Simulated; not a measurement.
All numbers below come from DFT PBE, scalar-relativistic, plane waves, PAW. Each cell gets a short relaxation within its symmetry: 420 eV, a coarse mesh through Γ, smearing of 0.2 eV, at most 16 steps to 0.08 eV/Å and 0.8 GPa. No spin polarisation. Energies are free energies per atom, good to about 0.1 eV/atom between metallic cells, end volumes are rough, and groups of ends are read at 0.1 Å.

Two unrelaxed guesses for Ti3Te3Mo2:

A.

```
CELL_PARAMETERS angstrom
7.30000 0.00000 0.00000
-3.65000 6.32199 0.00000
0.00000 0.00000 3.76000
ATOMIC_POSITIONS crystal
Ti 0.25000 0.00000 0.00000
Ti 0.75000 0.75000 0.00000
Ti 0.00000 0.25000 0.00000
Te 0.00000 0.60000 0.50000
Te 0.40000 0.40000 0.50000
Te 0.60000 0.00000 0.50000
Mo 0.33333 0.66667 0.00000
Mo 0.66667 0.33333 0.00000
```

B.

```
CELL_PARAMETERS angstrom
4.49047 0.00000 0.00000
0.00000 4.49708 0.00000
0.00000 0.00000 8.97258
ATOMIC_POSITIONS crystal
Ti 0.00000 0.50000 0.00000
Ti 0.50000 0.00000 0.50000
Ti 0.50000 0.00000 0.00000
Te 0.50000 0.50000 0.25096
Te 0.50000 0.50000 0.74904
Te 0.00000 0.50000 0.50000
Mo 0.00000 0.00000 0.24797
Mo 0.00000 0.00000 0.75203
```

Question: Does the order of the two change on relaxation?

Answer: As given, A is lower by 0.23 eV/atom. Relaxed, B is lower by 0.17 eV/atom, so the order turns round. A goes from P-62m at 21.7 Å³/atom to P-62m at 19.6 Å³/atom and gains 0.08 eV/atom. B goes from Pmmm at 22.6 Å³/atom to Pmmm at 18.5 Å³/atom and gains 0.48 eV/atom. The closest pair in A goes from Ti–Mo at 2.79 Å to Ti–Mo at 2.74 Å. The closest pair in B goes from Ti–Mo at 3.16 Å to Ti–Te at 2.76 Å. At the end: counting Te atoms around Mo and Ti (those within 1.25 times the shortest such distance or 1.15 times the sum of covalent radii, 1.27 where that leaves under three; a plus sign parts nearer from farther groups; a slash parts the counts of unlike sites), A has Ti 4+2, Mo 6 and B has Ti 4/8, Mo 6. The lowest end among all the guesses of this search lies 0.15 eV/atom under the better of the two.

Spin–orbit coupling, which can matter for Te, is left out.

Cost: of two of the runs behind this (PBE cell relaxation; inputs of 8 atoms), the shorter took 60 s of wall time and the longer 1.8 min, on one thread of Intel Xeon Platinum 8259CL (Skylake/Cascade Lake). Launch command: `dft run input.yaml --threads 1 --pin off --max-ram 2560MiB --backend cpu --events-out ev --progress --plain --runs-dir out`. The hosts were shared, so the times are rough. The program was a development build.
